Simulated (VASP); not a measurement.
# TlBr in VASP: relaxing the cell with several functionals

Aim: the equilibrium cell of TlBr in the rocksalt structure with PBE, PBEsol and LDA. This is a trial cell built on a prototype, not taken from a measured structure, and it needn't be the compound's ground state.

Code: VASP 6.6.1. PAW datasets, plane waves, zero pressure. Values at 0 K without nuclear motion; spin polarisation is off, and the phase may be a hypothetical one.

### 1 The system as given

It is cubic, Fm-3m (No. 225); conventional cell a = 5.413 Å, 19.82 Å³ an atom. Near Tl stand 6 Br at 2.71 Å; near Br stand 6 Tl at 2.71 Å.

The structure in full:

```xyz
2
Lattice="0.0000 2.7065 2.7065 2.7065 0.0000 2.7065 2.7065 2.7065 0.0000" Properties=species:S:1:pos:R:3 pbc="T T T"
Tl    0.0000    0.0000    0.0000
Br    2.7065    2.7065    2.7065
```

### 2 PBE: cell and atoms

The input, INCAR:

```
ENCUT = 600.000000
SIGMA = 0.020000
EDIFF = 1.00e-07
EDIFFG = -5.00e-03
GGA = PE
PREC = Accurate
IBRION = 2
ISIF = 3
ISMEAR = -1
NBANDS = 17
NELM = 120
NSW = 40
LASPH = .TRUE.
LCHARG = .FALSE.
LWAVE = .FALSE.
LREAL = .FALSE.
```

The input, KPOINTS:

```
KPOINTS created by Atomic Simulation Environment
0
Gamma
8 8 8
0 0 0
```

The input, POSCAR:

```
Tl Br
 1.0000000000000000
     0.0000000000000000    2.7064580000000000    2.7064580000000000
     2.7064580000000000    0.0000000000000000    2.7064580000000000
     2.7064580000000000    2.7064580000000000    0.0000000000000000
 Tl  Br
   1   1
Cartesian
  0.0000000000000000  0.0000000000000000  0.0000000000000000
  2.7064580000000000  2.7064580000000000  2.7064580000000000
```

Potentials: the recommended PBE PAW datasets, 20 valence electrons in the neutral cell.

Launch:

```sh
mpirun -np 1 vasp_std
```

The first run moved the cell so far that it was started again from its end, on a fresh basis. The second run's POSCAR:

```
Tl Br
 1.0000000000000000
     0.0000000000000000    3.3793988262373107    3.3793988262373111
     3.3793988262373107   -0.0000000000000000    3.3793988262373111
     3.3793988262373107    3.3793988262373107    0.0000000000000000
 Tl  Br
   1   1
Cartesian
  0.0000000000000000  0.0000000000000000  0.0000000000000000
  3.3793988262373102  3.3793988262373111  3.3793988262373111
```

The files below are the second run's.

Standard output, without the iteration lines:

```text
POSCAR found type information on POSCAR TlBr
 POSCAR found :  2 types and       2 ions
 LDA part: xc-table for (Slater+PW92), standard interpolation
 POSCAR, INCAR and KPOINTS ok, starting setup
 FFT: planning ... GRIDC
 FFT: planning ... GRID_SOFT
 FFT: planning ... GRID
 WAVECAR not read
 WARNING: random wavefunctions but no delay for mixing, default for NELMDL
 entering main loop
 curvature:   0.00 expect dE= 0.000E+00 dE for cont linesearch  0.000E+00
 search vector abs. value=  0.194E-03
 bond charge predicted
 bond charge predicted
 curvature:  -0.82 expect dE=-0.902E-06 dE for cont linesearch -0.902E-06
 trial: gam=-0.06987 g(F)=  0.245E-60 g(S)=  0.111E-05 ort = 0.146E-04 (trialstep = 0.112E+01)
 search vector abs. value=  0.642E-08
 reached required accuracy - stopping structural energy minimisation
```

OSZICAR:

```text
N       E                     dE             d eps       ncg     rms          rms(c)
DAV:   1     0.105893779926E+03    0.10589E+03   -0.10077E+04   994   0.112E+03
DAV:   2    -0.116884333966E+01   -0.10706E+03   -0.10352E+03  1237   0.229E+02
DAV:   3    -0.585701418332E+01   -0.46882E+01   -0.46755E+01  1107   0.411E+01
DAV:   4    -0.589161259722E+01   -0.34598E-01   -0.34595E-01  1316   0.415E+00
DAV:   5    -0.589195686073E+01   -0.34426E-03   -0.34426E-03  1181   0.398E-01    0.265E+00
DAV:   6    -0.564602471043E+01    0.24593E+00   -0.45789E-01  1042   0.288E+00    0.149E+00
DAV:   7    -0.563059381427E+01    0.15431E-01   -0.14754E-01  1071   0.146E+00    0.795E-01
DAV:   8    -0.563638639645E+01   -0.57926E-02   -0.19949E-02  1077   0.875E-01    0.205E-01
DAV:   9    -0.563595740596E+01    0.42899E-03   -0.34227E-03  1160   0.285E-01    0.705E-02
DAV:  10    -0.563627169691E+01   -0.31429E-03   -0.49811E-04  1075   0.111E-01    0.269E-02
DAV:  11    -0.563628885204E+01   -0.17155E-04   -0.61051E-05  1238   0.481E-02    0.670E-03
DAV:  12    -0.563629383642E+01   -0.49844E-05   -0.98045E-06  1071   0.176E-02    0.272E-03
DAV:  13    -0.563629456107E+01   -0.72465E-06   -0.85559E-07  1229   0.498E-03    0.961E-04
DAV:  14    -0.563629463803E+01   -0.76953E-07   -0.81997E-08   891   0.134E-03
   1 F= -.56362946E+01 E0= -.56362946E+01  d E =-.563629E+01
       N       E                     dE             d eps       ncg     rms          rms(c)
DAV:   1    -0.563905983324E+01   -0.27653E-02   -0.47029E-02   996   0.154E+00    0.292E-01
DAV:   2    -0.563678745287E+01    0.22724E-02   -0.42232E-03  1051   0.428E-01    0.943E-02
DAV:   3    -0.563644402533E+01    0.34343E-03   -0.12222E-03  1037   0.239E-01    0.692E-02
DAV:   4    -0.563643263660E+01    0.11389E-04   -0.33191E-05  1081   0.359E-02    0.698E-03
DAV:   5    -0.563643144528E+01    0.11913E-05   -0.10045E-05  1142   0.204E-02    0.442E-03
DAV:   6    -0.563643141790E+01    0.27376E-07   -0.53812E-07  1098   0.515E-03
   2 F= -.56364314E+01 E0= -.56364314E+01  d E =-.136780E-03
       N       E                     dE             d eps       ncg     rms          rms(c)
DAV:   1    -0.563732801636E+01   -0.89657E-03   -0.15590E-02   993   0.888E-01    0.168E-01
DAV:   2    -0.563657844096E+01    0.74958E-03   -0.13989E-03  1048   0.246E-01    0.540E-02
DAV:   3    -0.563646515240E+01    0.11329E-03   -0.40355E-04  1034   0.137E-01    0.397E-02
DAV:   4    -0.563646009172E+01    0.50607E-05   -0.11019E-05  1072   0.206E-02    0.397E-03
DAV:   5    -0.563645972483E+01    0.36689E-06   -0.32896E-06  1144   0.116E-02    0.259E-03
DAV:   6    -0.563645972274E+01    0.20832E-08   -0.17517E-07   985   0.294E-03
   3 F= -.56364597E+01 E0= -.56364597E+01  d E =-.165085E-03
```

From OUTCAR:

```text
k-points           NKPTS =     29   k-points in BZ     NKDIM =     29   number of bands    NBANDS=     17

   NELECT =      20.0000    total number of electrons

   dimension x,y,z NGX =    40 NGY =   40 NGZ =   40
   dimension x,y,z NGXF=    80 NGYF=   80 NGZF=   80

  energy-cutoff  :      600.00
  volume of cell :       77.64
      direct lattice vectors                 reciprocal lattice vectors
    -0.000000000  3.386046682  3.386046682    -0.147664828  0.147664828  0.147664828
     3.386046682  0.000000000  3.386046682     0.147664828 -0.147664828  0.147664828
     3.386046682  3.386046682  0.000000000     0.147664828  0.147664828 -0.147664828

 k-points in reciprocal lattice and weights: KPOINTS created by Atomic Simulation Env
   0.00000000  0.00000000  0.00000000       0.002
   0.12500000  0.00000000  0.00000000       0.016
   0.25000000  0.00000000  0.00000000       0.016
   0.37500000  0.00000000  0.00000000       0.016
   0.50000000  0.00000000  0.00000000       0.008
   0.12500000  0.12500000  0.00000000       0.012
   0.25000000  0.12500000  0.00000000       0.047
   0.37500000  0.12500000  0.00000000       0.047
[... 21 more k-points ...]

 E-fermi :   1.3283

 k-point     1 :       0.0000    0.0000    0.0000
  band No.  band energies     occupation
      1     -12.6085      2.00000
      2      -8.9849      2.00000
      3      -8.9849      2.00000
      4      -8.9849      2.00000
      5      -8.9749      2.00000
      6      -8.9749      2.00000
      7      -3.1516      2.00000
      8      -0.4765      2.00000
      9      -0.4765      2.00000
     10      -0.4765      2.00000
     11       7.0669      0.00000
     12       7.0669      0.00000
     13       7.0669      0.00000
     14       9.1822      0.00000
     15       9.1822      0.00000
     16       9.1822      0.00000
     17       9.4361      0.00000

 k-point     2 :       0.1250    0.0000    0.0000
  band No.  band energies     occupation
      1     -12.5898      2.00000
      2      -8.9847      2.00000
      3      -8.9836      2.00000
      4      -8.9836      2.00000
      5      -8.9764      2.00000
      6      -8.9764      2.00000
      7      -3.3034      2.00000
      8      -0.4586      2.00000
      9      -0.4586      2.00000
     10      -0.2688      2.00000
     11       6.0774      0.00000
     12       6.6489      0.00000
     13       6.6489      0.00000
     14       8.9908      0.00000
     15       9.4528      0.00000
     16       9.4528      0.00000
     17      10.5065      0.00000

 k-point     3 :       0.2500    0.0000    0.0000
  band No.  band energies     occupation
      1     -12.5439      2.00000
      2      -8.9899      2.00000
      3      -8.9899      2.00000
      4      -8.9844      2.00000
      5      -8.9702      2.00000
      6      -8.9702      2.00000
      7      -3.6116      2.00000
      8      -0.4128      2.00000
      9      -0.4128      2.00000
     10       0.2024      2.00000
     11       4.7113      0.00000
     12       5.9246      0.00000
     13       5.9246      0.00000
     14       8.9697      0.00000
     15      10.1218      0.00000
     16      10.1218      0.00000
     17      12.1228      0.00000

 k-point     4 :       0.3750    0.0000    0.0000
  band No.  band energies     occupation
      1     -12.4969      2.00000
      2      -8.9985      2.00000
      3      -8.9985      2.00000
      4      -8.9845      2.00000
      5      -8.9616      2.00000
      6      -8.9616      2.00000
      7      -3.8692      2.00000
      8      -0.3628      2.00000
      9      -0.3628      2.00000
     10       0.6984      2.00000
     11       3.6753      0.00000
     12       5.3764      0.00000
     13       5.3764      0.00000
     14       9.4105      0.00000
     15      11.1136      0.00000
     16      11.1136      0.00000
     17      12.3860      0.00000

[... the tables of k-points 5 to 29 left out ...]

  Total        0.0039101      0.0039101      0.0039101      0.0000000      0.0000000      0.0000000
  in kB        0.0806848      0.0806848      0.0806848      0.0000000      0.0000000      0.0000000
  external PRESSURE =       0.0806848 kB  Pullay stress =       0.0000000 kB

 POSITION                                       TOTAL-FORCE (eV/Angst)
 -----------------------------------------------------------------------------------
      0.00000      0.00000      0.00000        -0.000000      0.000000      0.000000
      3.38605      3.38605      3.38605         0.000000     -0.000000     -0.000000
 -----------------------------------------------------------------------------------
    total drift:                                0.000000     -0.000000     -0.000000

  FREE ENERGIE OF THE ION-ELECTRON SYSTEM (eV)
  ---------------------------------------------------
  free  energy   TOTEN  =        -5.6364597227 eV

  energy  without entropy=       -5.6364597227  energy(sigma->0) =       -5.63645972
```

CONTCAR

```
Tl Br
   1.00000000000000
    -0.0000000000000000    3.3860466823168034    3.3860466823168038
     3.3860466823168034    0.0000000000000000    3.3860466823168038
     3.3860466823168034    3.3860466823168034    0.0000000000000000
  Tl              Br
     1     1
Direct
     0.0000000000000000    0.0000000000000000    0.0000000000000000
     0.5000000000000000    0.5000000000000000    0.5000000000000000

  0.00000000E+00  0.00000000E+00  0.00000000E+00
  0.00000000E+00  0.00000000E+00  0.00000000E+00
```

Wall time 100 s (1 MPI rank of Intel Xeon Platinum 8488C, shared host); peak memory 0.27 GiB.

Ionic steps:

| step | energy change (meV/atom) | largest force (eV/Å) | pressure (GPa) | volume (Å³/atom) |
| --- | --- | --- | --- | --- |
| 1 | 0.0 | 0.0000 | 0.11 | 38.594 |
| 2 | -0.1 | 0.0000 | 0.04 | 38.739 |
| 3 | -0.1 | 0.0000 | 0.01 | 38.822 |

```
                       before   after    change
                a (Å)   5.413   6.772  +25.11 %
     volume (Å³/atom)  19.825  38.822  +95.83 %
shortest distance (Å)   2.706   3.386  +25.11 %
          space group   Fm-3m   Fm-3m      same
```

### 3 PBEsol: cell and atoms

This run has another start. The cell comes from an earlier relaxation with PBE in another program.

INCAR, as its differences from that of step 2:

```diff
@@ -4,3 +4,3 @@
 EDIFFG = -5.00e-03
-GGA = PE
+GGA = PS
 PREC = Accurate
```

The input, KPOINTS:

```
KPOINTS created by Atomic Simulation Environment
0
Gamma
6 6 6
0 0 0
```

The input, POSCAR:

```
Tl Br
 1.0000000000000000
     0.0000000000000000    3.3857452273125208    3.3857452273125208
     3.3857452273125208    0.0000000000000000    3.3857452273125208
     3.3857452273125208    3.3857452273125208    0.0000000000000000
 Tl  Br
   1   1
Cartesian
  0.0000000000000000 -0.0000000000000000 -0.0000000000000000
  3.3857452273125208  3.3857452273125208  3.3857452273125208
```

Launch:

```sh
mpirun -np 1 vasp_std
```

The first run moved the cell so far that it was started again from its end, on a fresh basis. The second run's POSCAR:

```
Tl Br
 1.0000000000000000
     0.0000000000000000    3.2800128886161706    3.2800128886161706
     3.2800128886161706   -0.0000000000000000    3.2800128886161706
     3.2800128886161706    3.2800128886161706    0.0000000000000000
 Tl  Br
   1   1
Cartesian
  3.2800128886161706  3.2800128886161706  6.5600257772323394
  3.2800128886161706  3.2800128886161706  3.2800128886161706
```

The files below are the second run's.

Printed to the terminal (iteration lines stand in OSZICAR):

```text
POSCAR found type information on POSCAR TlBr
 POSCAR found :  2 types and       2 ions
 -----------------------------------------------------------------------------
|                                                                             |
|                                                                             |
|     You enforced a specific xc type in the INCAR file but a different       |
|     I HOPE YOU KNOW WHAT YOU ARE DOING!                                     |
|                                                                             |
 -----------------------------------------------------------------------------

 LDA part: xc-table for (Slater+PW92), standard interpolation
 POSCAR, INCAR and KPOINTS ok, starting setup
 FFT: planning ... GRIDC
 FFT: planning ... GRID_SOFT
 FFT: planning ... GRID
 WAVECAR not read
 WARNING: random wavefunctions but no delay for mixing, default for NELMDL
 entering main loop
 curvature:   0.00 expect dE= 0.000E+00 dE for cont linesearch  0.000E+00
 search vector abs. value=  0.951E-07
 reached required accuracy - stopping structural energy minimisation
```

OSZICAR:

```text
N       E                     dE             d eps       ncg     rms          rms(c)
DAV:   1     0.105640310533E+03    0.10564E+03   -0.10322E+04   552   0.113E+03
DAV:   2    -0.185982079791E+01   -0.10750E+03   -0.10458E+03   673   0.232E+02
DAV:   3    -0.617885095943E+01   -0.43190E+01   -0.43104E+01   605   0.400E+01
DAV:   4    -0.620987983477E+01   -0.31029E-01   -0.31026E-01   724   0.403E+00
DAV:   5    -0.621023368085E+01   -0.35385E-03   -0.35384E-03   696   0.393E-01    0.325E+00
DAV:   6    -0.604116070055E+01    0.16907E+00   -0.32714E-01   585   0.263E+00    0.180E+00
DAV:   7    -0.603223836860E+01    0.89223E-02   -0.96247E-02   602   0.126E+00    0.821E-01
DAV:   8    -0.603525194538E+01   -0.30136E-02   -0.12267E-02   634   0.704E-01    0.166E-01
DAV:   9    -0.603509089362E+01    0.16105E-03   -0.20429E-03   615   0.242E-01    0.478E-02
DAV:  10    -0.603523430247E+01   -0.14341E-03   -0.27762E-04   609   0.830E-02    0.178E-02
DAV:  11    -0.603524361754E+01   -0.93151E-05   -0.21378E-05   697   0.271E-02    0.776E-03
DAV:  12    -0.603524692196E+01   -0.33044E-05   -0.60428E-06   587   0.154E-02    0.296E-03
DAV:  13    -0.603524706266E+01   -0.14069E-06   -0.58549E-07   704   0.346E-03    0.799E-04
DAV:  14    -0.603524716491E+01   -0.10226E-06   -0.15138E-07   566   0.184E-03    0.505E-04
DAV:  15    -0.603524716969E+01   -0.47744E-08   -0.50826E-09   349   0.466E-04
   1 F= -.60352472E+01 E0= -.60352472E+01  d E =-.603525E+01
```

Parts of OUTCAR:

```text
k-points           NKPTS =     16   k-points in BZ     NKDIM =     16   number of bands    NBANDS=     17

   NELECT =      20.0000    total number of electrons

   dimension x,y,z NGX =    40 NGY =   40 NGZ =   40
   dimension x,y,z NGXF=    80 NGYF=   80 NGZF=   80

  energy-cutoff  :      600.00
  volume of cell :       70.58
      direct lattice vectors                 reciprocal lattice vectors
     0.000000000  3.280012889  3.280012889    -0.152438425  0.152438425  0.152438425
     3.280012889  0.000000000  3.280012889     0.152438425 -0.152438425  0.152438425
     3.280012889  3.280012889  0.000000000     0.152438425  0.152438425 -0.152438425

 k-points in reciprocal lattice and weights: KPOINTS created by Atomic Simulation Env
   0.00000000  0.00000000  0.00000000       0.005
   0.16666667  0.00000000  0.00000000       0.037
   0.33333333  0.00000000  0.00000000       0.037
   0.50000000  0.00000000  0.00000000       0.019
   0.16666667  0.16666667  0.00000000       0.028
   0.33333333  0.16666667  0.00000000       0.111
   0.50000000  0.16666667  0.00000000       0.111
  -0.33333333  0.16666667  0.00000000       0.111
[... 8 more k-points ...]

 E-fermi :   2.2482

 k-point     1 :       0.0000    0.0000    0.0000
  band No.  band energies     occupation
      1     -12.3667      2.00000
      2      -8.3002      2.00000
      3      -8.3002      2.00000
      4      -8.3002      2.00000
      5      -8.2945      2.00000
      6      -8.2945      2.00000
      7      -2.5966      2.00000
      8      -0.1187      2.00000
      9      -0.1187      2.00000
     10      -0.1187      2.00000
     11       7.9743      0.00000
     12       7.9743      0.00000
     13       7.9743      0.00000
     14       9.6759      0.00000
     15       9.6759      0.00000
     16       9.6759      0.00000
     17      10.4793      0.00000

 k-point     2 :       0.1667    0.0000    0.0000
  band No.  band energies     occupation
      1     -12.3211      2.00000
      2      -8.3061      2.00000
      3      -8.3061      2.00000
      4      -8.3003      2.00000
      5      -8.2898      2.00000
      6      -8.2898      2.00000
      7      -2.9692      2.00000
      8      -0.0753      2.00000
      9      -0.0753      2.00000
     10       0.3630      2.00000
     11       6.2944      0.00000
     12       7.1520      0.00000
     13       7.1520      0.00000
     14       9.4431      0.00000
     15      10.1789      0.00000
     16      10.1789      0.00000
     17      12.1375      0.00000

 k-point     3 :       0.3333    0.0000    0.0000
  band No.  band energies     occupation
      1     -12.2265      2.00000
      2      -8.3269      2.00000
      3      -8.3269      2.00000
      4      -8.3020      2.00000
      5      -8.2713      2.00000
      6      -8.2713      2.00000
      7      -3.5174      2.00000
      8       0.0201      2.00000
      9       0.0201      2.00000
     10       1.2323      2.00000
     11       4.4685      0.00000
     12       6.1187      0.00000
     13       6.1187      0.00000
     14       9.7751      0.00000
     15      11.3632      0.00000
     16      11.3632      0.00000
     17      13.5923      0.00000

 k-point     4 :       0.5000    0.0000    0.0000
  band No.  band energies     occupation
      1     -12.1775      2.00000
      2      -8.3372      2.00000
      3      -8.3372      2.00000
      4      -8.3037      2.00000
      5      -8.2620      2.00000
      6      -8.2620      2.00000
      7      -3.7420      2.00000
      8       0.0728      2.00000
      9       0.0728      2.00000
     10       1.7733      2.00000
     11       3.6138      0.00000
     12       5.7162      0.00000
     13       5.7162      0.00000
     14      10.5358      0.00000
     15      12.4480      0.00000
     16      12.6766      0.00000
     17      12.6766      0.00000

[... the tables of k-points 5 to 16 left out ...]

  Total       -0.0011455     -0.0011455     -0.0011455     -0.0000000      0.0000000      0.0000000
  in kB       -0.0260043     -0.0260043     -0.0260043     -0.0000000      0.0000000      0.0000000
  external PRESSURE =      -0.0260043 kB  Pullay stress =       0.0000000 kB

 POSITION                                       TOTAL-FORCE (eV/Angst)
 -----------------------------------------------------------------------------------
      0.00000      0.00000      0.00000         0.000000      0.000000      0.000000
      3.28001      3.28001      3.28001        -0.000000     -0.000000     -0.000000
 -----------------------------------------------------------------------------------
    total drift:                                0.000000     -0.000000     -0.000000

  FREE ENERGIE OF THE ION-ELECTRON SYSTEM (eV)
  ---------------------------------------------------
  free  energy   TOTEN  =        -6.0352471697 eV

  energy  without entropy=       -6.0352471697  energy(sigma->0) =       -6.03524717
```

CONTCAR

```
Tl Br
   1.00000000000000
     0.0000000000000000    3.2800128886161706    3.2800128886161706
     3.2800128886161706    0.0000000000000000    3.2800128886161706
     3.2800128886161706    3.2800128886161706    0.0000000000000000
  Tl              Br
     1     1
Direct
     0.0000000000000000    0.0000000000000000    0.0000000000000000
     0.5000000000000000    0.5000000000000000    0.5000000000000000

  0.00000000E+00  0.00000000E+00  0.00000000E+00
  0.00000000E+00  0.00000000E+00  0.00000000E+00
```

Wall time 36 s (1 MPI rank of Intel Xeon Platinum 8488C, shared host); peak memory 0.24 GiB.

```
                       before   after   change
                a (Å)   6.771   6.560  -3.12 %
     volume (Å³/atom)  38.812  35.288  -9.08 %
shortest distance (Å)   3.386   3.280  -3.12 %
          space group   Fm-3m   Fm-3m     same
```

[end of part 1 of 2]
